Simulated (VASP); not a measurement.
# SiC in VASP: single point with PBE+D4

Aim: the single point of SiC with PBE+D4.

Program: VASP 6.6.1. These are calculated values, not measurements. Logs are shortened: lines on timing, memory, paths and dates and some standing lists are left out, and cuts for length are marked.

### Step 1. The slab as given

The cell holds a slab with vacuum, 8 atoms: a = 6.257 Å, b = 6.257 Å, c = 21.080 Å, α = 90.00°, β = 90.00°, γ = 120.00°.

The cell was built by a generator and needn't be a form met in nature.

### Step 2. Single point, PBE+D4

File INCAR:

```
SYSTEM = SiC
ALGO = Fast ; DIPOL = 0.5 0.5 0.647
EDIFF = 1E-7 ; ENCUT = 520
GGA = PE ; IDIPOL = 3
ISIF = 2 ; ISMEAR = 0
IVDW = 13 ; LASPH = .True.
LCHARG = .False. ; LDIPOL = .True.
LREAL = .False. ; LWAVE = .False.
NBANDS = 26 ; NELM = 100
PREC = Accurate ; SIGMA = 0.04
```

File KPOINTS:

```
k-points
0
Gamma
  6 6 1
  0 0 0
```

File POSCAR:

```
SiC
1.0
    0.0000000000      6.2572776122      0.0000000000
   -5.4189613707     -3.1286388061      0.0000000000
    0.0000000000      0.0000000000     21.0800000000
Si C
4 4
Direct
    0.1666666667      0.3333333333      0.6463149691
    0.1657415620      0.8324537319      0.6463086075
    0.6660652315      0.3330521174      0.6470879970
    0.6657935131      0.8333781373      0.6463178207
    0.3327463020      0.1656147816      0.6473873806
    0.3327371587      0.6663914448      0.6468200765
    0.8335071697      0.1671756681      0.6473987912
    0.8319436256      0.6663675450      0.6473914468
```

Potentials or basis: VASP PAW PBE potentials, release 64 (Si, C).

The run is started by

```
> cat potpaw_PBE.64/Si/POTCAR potpaw_PBE.64/C/POTCAR > POTCAR
> mpirun -np 1 vasp_std > vasp.out
```

OUTCAR:

```text
SYSTEM = SiC
   EDIFF = 1E-7
   ENCUT = 520
   GGA = PE
   ISIF = 2
   ISMEAR = 0
   IVDW = 13
   LASPH = .True.
   LREAL = .False.
   NELM = 100
   PREC = Accurate

 ion  position               nearest neighbor table
   1  0.167  0.333  0.646-   6 1.80   7 1.81   5 1.81   3 3.13   2 3.13   4 3.13   4 3.13   2 3.13
                             3 3.13
   2  0.166  0.832  0.646-   6 1.80   5 1.81   8 1.81   3 3.13   1 3.13   4 3.13   4 3.13   1 3.13
                             3 3.13
   3  0.666  0.333  0.647-   8 1.81   7 1.81   5 1.81   4 3.13   2 3.13   1 3.13   1 3.13   2 3.13
                             4 3.13
   4  0.666  0.833  0.646-   6 1.80   8 1.81   7 1.81   3 3.13   1 3.13   2 3.13   2 3.13   1 3.13
                             3 3.13
   5  0.333  0.166  0.647-   2 1.81   3 1.81   1 1.81
   6  0.333  0.666  0.647-   4 1.80   2 1.80   1 1.80
   7  0.834  0.167  0.647-   1 1.81   3 1.81   4 1.81
   8  0.832  0.666  0.647-   4 1.81   3 1.81   2 1.81

  LATTYP: Found a hexagonal cell.
 ALAT       =     6.2572776122
 C/A-ratio  =     3.3688772189

  Lattice vectors:

 A1 = (   0.0000000000,   6.2572776122,   0.0000000000)
 A2 = (  -5.4189613707,  -3.1286388061,   0.0000000000)
 A3 = (   0.0000000000,   0.0000000000,  21.0800000000)

Analysis of symmetry for initial positions (statically):
=====================================================================
 Subroutine PRICEL returns:
 Original cell was already a primitive cell.

 Routine SETGRP: Setting up the symmetry group for a
 hexagonal supercell.

 Subroutine GETGRP returns: Found  1 space group operations
 (whereof  1 operations were pure point group operations)
 out of a pool of 24 trial point group operations.

The static configuration has the point symmetry C_1 .

Analysis of symmetry for dynamics (positions and initial velocities):
=====================================================================
 Subroutine PRICEL returns:
 Original cell was already a primitive cell.

 Routine SETGRP: Setting up the symmetry group for a
 hexagonal supercell.

 Subroutine GETGRP returns: Found  1 space group operations
 (whereof  1 operations were pure point group operations)
 out of a pool of 24 trial point group operations.

The dynamic configuration has the point symmetry C_1 .

 Subroutine INISYM returns: Found  1 space group operations
 (whereof  1 operations are pure point group operations),
 and found     1 'primitive' translations

----------------------------------------------------------------------------------------

                                     Primitive cell

  volume of cell :     714.7795

  direct lattice vectors                    reciprocal lattice vectors
     0.000000000  6.257277612  0.000000000    -0.092268604  0.159813910  0.000000000
    -5.418961371 -3.128638806  0.000000000    -0.184537208  0.000000000  0.000000000
     0.000000000  0.000000000 21.080000000     0.000000000  0.000000000  0.047438330

  length of vectors
     6.257277612  6.257277612 21.080000000     0.184537208  0.184537208  0.047438330

  position of ions in fractional coordinates (direct lattice)
     0.166666667  0.333333333  0.646314969
     0.165741562  0.832453732  0.646308608
     0.666065231  0.333052117  0.647087997
     0.665793513  0.833378137  0.646317821
     0.332746302  0.165614782  0.647387381
     0.332737159  0.666391445  0.646820076
     0.833507170  0.167175668  0.647398791
     0.831943626  0.666367545  0.647391447

  ion indices of the primitive-cell ions
   primitive index   ion index
                 1           1
                 2           2
                 3           3
                 4           4
                 5           5
                 6           6
                 7           7
                 8           8

----------------------------------------------------------------------------------------

 KPOINTS: k-points

Automatic generation of k-mesh.
 Grid dimensions read from file:
 generate k-points for:    6    6    1

 Generating k-lattice:

  Cartesian coordinates                     Fractional coordinates (reciprocal lattice)
    -0.015378101  0.026635652  0.000000000     0.166666667  0.000000000  0.000000000
    -0.030756201  0.000000000  0.000000000     0.000000000  0.166666667  0.000000000
     0.000000000  0.000000000  0.047438330     0.000000000  0.000000000  1.000000000

  Length of vectors
     0.030756201  0.030756201  0.047438330

  Shift w.r.t. Gamma in fractional coordinates (k-lattice)
     0.000000000  0.000000000  0.000000000

 Subroutine IBZKPT returns following result:
 ===========================================

 Found     20 irreducible k-points:

 Following reciprocal coordinates:
            Coordinates               Weight
  0.000000  0.000000  0.000000      1.000000
  0.166667 -0.000000  0.000000      2.000000
  0.000000  0.166667  0.000000      2.000000
 -0.166667  0.166667  0.000000      2.000000
  0.333333 -0.000000  0.000000      2.000000
  0.000000  0.333333  0.000000      2.000000
[... 12 lines left out ...]
  0.500000 -0.166667  0.000000      2.000000
  0.333333  0.333333  0.000000      2.000000
   k-points           NKPTS =     20   k-points in BZ     NKDIM =     20   number of bands    NBANDS=     26
   number of dos      NEDOS =    301   number of ions     NIONS =      8
   total plane-waves  NPLWV = 368640
   dimension x,y,z NGX =    48 NGY =   48 NGZ =  160
   dimension x,y,z NGXF=    96 NGYF=   96 NGZF=  320
   ions per type =               4   4
   NGX,Y,Z   is equivalent  to a cutoff of  12.75, 12.75, 12.62 a.u.
   NGXF,Y,Z  is equivalent  to a cutoff of  25.51, 25.51, 25.24 a.u.
 SYSTEM =  SiC
   PREC   = accura    normal or accurate (medium, high low for compatibility)
   ISTART =      0    job   : 0-new  1-cont  2-samecut
   ICHARG =      2    charge: 1-file 2-atom 10-const
   ISPIN  =      1    spin polarized calculation?
   LNONCOLLINEAR =      F non collinear calculations
   LSORBIT =      F    spin-orbit coupling
   LASPH  =      T    aspherical Exc in radial PAW
   ENCUT  =  520.0 eV  38.22 Ry    6.18 a.u.  11.63 11.63 39.19*2*pi/ulx,y,z
   NELM   =    100;   NELMIN=  2; NELMDL= -5     # of ELM steps
   EDIFF  = 0.1E-06   stopping-criterion for ELM
   LREAL  =      F    real-space projection
   EDIFFG = 0.1E-05   stopping-criterion for IOM
   NSW    =      0    number of steps for IOM
   IBRION =     -1    ionic relax: 0-MD 1-quasi-New 2-CG
   NFREE  =      0    steps in history (QN), initial steepest desc. (CG)
   ISIF   =      2    stress and relaxation
   ISYM   =      2    0-nonsym 1-usesym 2-fastsym
   POTIM  = 0.5000    time-step for ionic-motion
   TEBEG  =    0.0;   TEEND  =   0.0 temperature during run
   PSTRESS=    0.0 pullay stress
   NELECT =      32.0000    total number of electrons
   NUPDOWN=      -1.0000    fix difference up-down
   EMIN   =  10.00;   EMAX   =-10.00  energy-range for DOS
   EFERMI =   0.00;   METHOD = LEGACY
   ISMEAR =     0;   SIGMA  =   0.04  broadening in eV -4-tet -1-fermi 0-gaus
   EFERMI_NEDOS =   21; number of points for ismear=-14 and -15
   IALGO  =     68    algorithm
   IMIX   =      4    mixing-type and parameters
     AMIX     =   0.40;   BMIX     =  1.00
     AMIX_MAG =   1.60;   BMIX_MAG =  1.00
  volume/ion in A,a.u.               =      89.35       602.95
  Fermi-wavevector in a.u.,A,eV,Ry     =   0.581301  1.098499  4.597550  0.337910
  Thomas-Fermi vector in A             =   1.625752
   LORBIT       =      0    0 simple, 1 ext, 2 COOP (PROOUT), +10 PAW based schemes
   GGA     = PE    functional components
   LHFCALC =     F    Hartree Fock is set to
   AEXX    =    0.0000 exact exchange contribution
   IVDW    =    13    specifies the selected vdW correction
   LEPSILON=     F    determine dielectric tensor
   LRPA    =     F    only Hartree local field effects (RPA)
 non-spin polarized calculation
 RMM-DIIS sequential band-by-band and
 Gauss-broadening in eV      SIGMA  =   0.04
  energy-cutoff  :      520.00
  volume of cell :      714.78
 maximum number of plane-waves:     19268
 NGX is ok and might be reduce to    48
   NGX = 23   NGY = 23   NGZ = 79

 dipolmoment           0.000000      0.000000     -0.000000 electrons x Angstroem

 number of electron      32.0000002 magnetization

 dipolmoment           0.000000      0.000000      0.014250 electrons x Angstroem

 Free energy of the ion-electron system (eV)
  ---------------------------------------------------
  ext. energy  EPLUGINS =         0.00000000
  ---------------------------------------------------
  free energy    TOTEN  =       -56.15976506 eV

  energy without entropy =      -56.15976506  energy(sigma->0) =      -56.15976506

 E-fermi :  -3.3163     XC(G=0):  -2.0527

 val. band max:       -3.4960335468   @ k =   0.3333   0.3333   0.0000
 cond. band min:      -1.0481712917   @ k =   0.3333   0.3333   0.0000
 fundamental gap:      2.4478622551
 Fermi energy:        -3.3163474097

 k-point     1 :       0.0000    0.0000    0.0000
  band No.  band energies     occupation
      1     -17.0582      2.00000
      2     -14.2067      2.00000
      3     -14.1892      2.00000
      4     -14.1891      2.00000
      5     -11.3286      2.00000
      6     -11.3286      2.00000
[... 18 lines left out ...]
     25       1.5691      0.00000
     26       2.1689      0.00000

 k-point     2 :       0.1667   -0.0000    0.0000
  band No.  band energies     occupation
      1     -16.9468      2.00000
      2     -14.6138      2.00000
      3     -14.2593      2.00000
      4     -14.2475      2.00000
      5     -11.1058      2.00000
      6     -11.0958      2.00000
[... 18 lines left out ...]
     25       1.7220      0.00000
     26       3.5827      0.00000

 k-point     3 :       0.0000    0.1667    0.0000
  band No.  band energies     occupation
      1     -16.9468      2.00000
      2     -14.6138      2.00000
      3     -14.2594      2.00000
      4     -14.2475      2.00000
      5     -11.1059      2.00000
      6     -11.0958      2.00000
[... 18 lines left out ...]
     25       1.7221      0.00000
     26       3.5920      0.00000

 k-point     4 :      -0.1667    0.1667    0.0000
  band No.  band energies     occupation
      1     -16.9468      2.00000
      2     -14.6138      2.00000
      3     -14.2594      2.00000
      4     -14.2475      2.00000
      5     -11.1059      2.00000
      6     -11.0958      2.00000
[... 18 lines left out ...]
     25       1.7221      0.00000
     26       3.5870      0.00000
[... 380 lines left out ...]
      1     -16.2921      2.00000
      2     -15.6686      2.00000
      3     -15.0852      2.00000
      4     -13.8422      2.00000
      5     -10.7617      2.00000
      6      -9.5071      2.00000
[... 18 lines left out ...]
     25       2.3991      0.00000
     26       3.0759      0.00000

 k-point    19 :       0.5000   -0.1667    0.0000
  band No.  band energies     occupation
      1     -16.2921      2.00000
      2     -15.6686      2.00000
      3     -15.0852      2.00000
      4     -13.8422      2.00000
      5     -10.7617      2.00000
      6      -9.5071      2.00000
[... 18 lines left out ...]
     25       2.3966      0.00000
     26       3.0800      0.00000

 k-point    20 :       0.3333    0.3333    0.0000
  band No.  band energies     occupation
      1     -15.7790      2.00000
      2     -15.7656      2.00000
      3     -15.7612      2.00000
      4     -13.6190      2.00000
      5     -10.7725      2.00000
      6      -9.0669      2.00000
[... 18 lines left out ...]
     25       2.8134      0.00000
     26       2.8156      0.00000

------------------------ aborting loop because EDIFF is reached ----------------------------------------

 vacuum level on the upper side and lower side of the slab       (xc-potential included)        -0.018        -0.091

  DFT-D4 for vdW energy calculation

  Edisp (eV):   -1.31372

  FORCE on cell =-STRESS in cart. coord.  units (eV):
  Direction    XX          YY          ZZ          XY          YZ          ZX
  --------------------------------------------------------------------------------------
  -------------------------------------------------------------------------------------
  Total      -2.27578    -2.27592    -0.03393    -0.00003     0.00000     0.00002
  in kB      -5.10117    -5.10148    -0.07606    -0.00007     0.00000     0.00004
  external pressure =       -3.43 kB  Pullay stress =        0.00 kB

 VOLUME and BASIS-vectors are now :
 -----------------------------------------------------------------------------
  energy-cutoff  :      520.00
  volume of cell :      714.78
      direct lattice vectors                 reciprocal lattice vectors
     0.000000000  6.257277612  0.000000000    -0.092268604  0.159813910  0.000000000
    -5.418961371 -3.128638806  0.000000000    -0.184537208  0.000000000  0.000000000
     0.000000000  0.000000000 21.080000000     0.000000000  0.000000000  0.047438330

 POSITION                                       TOTAL-FORCE (eV/Angst)
 -----------------------------------------------------------------------------------
     -1.80632      0.00000     13.62432         0.075660      0.025656      0.114606
     -4.51103     -1.56736     13.62419        -0.015850     -0.078101      0.115307
     -1.80480      3.12576     13.64061         0.000276     -0.000087      0.017940
     -4.51604      1.55872     13.62438        -0.059881      0.052647      0.114323
     -0.89746      1.56394     13.64693        -0.062215     -0.047931     -0.093151
     -3.61115     -0.00287     13.63497         0.000225     -0.000221     -0.082118
     -0.90592      4.69245     13.64717         0.072726     -0.029946     -0.093587
     -3.61102      3.12088     13.64701        -0.010940      0.077983     -0.093321
 -----------------------------------------------------------------------------------
    total drift:                               -0.000065      0.000128     -0.000077

  FREE ENERGIE OF THE ION-ELECTRON SYSTEM (eV)
  ---------------------------------------------------
  free  energy   TOTEN  =       -57.4734882674 eV

  energy  without entropy=      -57.4734882674  energy(sigma->0) =      -57.47348827

 vacuum level on the upper side and lower side of the slab         1.537         1.462
```

Run time: 11 min. Hardware: 1 thread of Intel Xeon Platinum 8375C at 2.90GHz (Ice Lake), shared host; peak memory 0.92 GiB.

Results:

```
Free energy                : -57.4735 eV
Largest force              : 0.140 eV/Å
Band gap on the k mesh     : 2.45 eV
Dispersion energy per atom : -0.164 eV
```

Forces on the atoms (eV/Å):
```
Si   0.076  0.026  0.115
Si  -0.016 -0.078  0.115
Si   0.000  0.000  0.018
Si  -0.060  0.053  0.114
C   -0.062 -0.048 -0.093
C    0.000  0.000 -0.082
C    0.073 -0.030 -0.094
C   -0.011  0.078 -0.093
```
